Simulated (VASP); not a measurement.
Runs of VASP 6.6.1 on Cu5C2. The cell holds a slab with vacuum, 7 atoms: a = 2.556 Å, b = 2.556 Å, c = 24.948 Å, α = 90.00°, β = 90.00°, γ = 120.00°. The cell was built by a generator and needn't be a form met in nature.

| level | potentials or basis | gap on the mesh (eV) | largest force (eV/Å) |
| --- | --- | --- | --- |
| PBE+D3(BJ) | VASP PAW PBE potentials, release 64 (Cu, C) | none | 0.16 |
| PBE+D4 | VASP PAW PBE potentials, release 64 (Cu, C) | none | 0.16 |
| PBE | VASP PAW PBE potentials, release 64 (Cu, C) | none | 0.03 |
| PBE+TS | VASP PAW PBE potentials, release 64 (Cu, C) | none | (a) |
| LDA | VASP PAW LDA potentials, release 64 (Cu, C) | none | 0.49 |

Alike in all rows: task single point; no spin polarisation; cell as given; k mesh 12 × 12 × 1; cutoff (eV) 520; smearing fermi-dirac 0.05 eV.

Task: Fill in the values left out.

Result: (a) 0.17.

Caveats: atom-pairwise D2, TS and ULG terms overbind metals (some runs).

A k mesh can miss the band edges.

A gap of «none» marks a metal or a gap under the smearing width.

Not every run made on this cell is shown here.

Time and hardware: 5 timed runs behind this (inputs of 7 atoms) took 96 s to 1.8 min of wall time each (median 1.7 min), on one MPI rank of Intel Xeon 6975P-C (Granite Rapids). For example: LDA single point, 96 s; PBE+D3(BJ) single point, 1.7 min. The times give a sense of scale, and aren't a controlled comparison. The hosts were shared with other jobs.
